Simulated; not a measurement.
Crystal: PdAu.

```xyz
2
Lattice="0.0000 2.4346 2.4346 2.4346 0.0000 2.4346 2.4346 2.4346 0.0000" Properties=species:S:1:pos:R:3 pbc="T T T"
Pd    0.0000    0.0000    0.0000
Au    2.4346    2.4346    2.4346
```

The cell was built by a generator and needn't be a form met in nature.

* Program: an electronic-structure code
* Task: relaxation of cell and atoms
* Functional: PBE
* Dispersion: D3(BJ)
* Potentials or basis: built-in PAW
* Cutoff: 420 eV (not typed: the program's choice for these potentials)
* k mesh: 9 × 9 × 9
* Occupations: fermi-dirac, width 0.05 eV
* Spin: no spin polarisation

At the start: volume 14.43 Å³/atom.

Q: Where does the relaxation end?

A: It ends after 9 steps and the volume is 18.54 Å³/atom (+28.5 %); space group Fm-3m (No. 225, to 0.05 Å).

Step by step:
```csv
step,energy change (eV),largest force (eV/Å),volume (Å³)
1,0.0000,0.0000,28.86
2,-1.0560,0.0000,33.29
3,-1.2234,0.0000,35.56
4,-1.2461,0.0000,36.69
5,-1.2466,0.0000,36.92
6,-1.2554,0.0000,36.92
7,-1.2556,0.0000,37.06
8,-1.2556,0.0000,37.07
9,-1.2557,0.0000,37.07
```

Final structure:
```
Pd Au
1.0
     0.00000    2.64654    2.64654
     2.64654    0.00000    2.64654
     2.64654    2.64654    0.00000
Pd Au
1 1
Direct
  0.00000 0.00000 0.00000
  0.50000 0.50000 0.50000
```

Caveat: the volume moved by over 15 %; the plane-wave basis is chosen anew once the cell has moved, so the energies of steps on either side of that aren't comparable; pairwise dispersion overbinds metals, which lowers pressure and volume.

The PBE+D3(BJ) cell relaxation behind this (2 atoms in its input) took 8.5 s of wall time on 2 threads of Arm Neoverse V1, with a peak memory of 0.33 GiB. The command was `dft run input.yaml --threads 2 --pin off --max-ram 5632MiB --backend cpu --events-out ev --progress --plain --runs-dir out`. The host was shared, so the time is rough. The program was a development build.
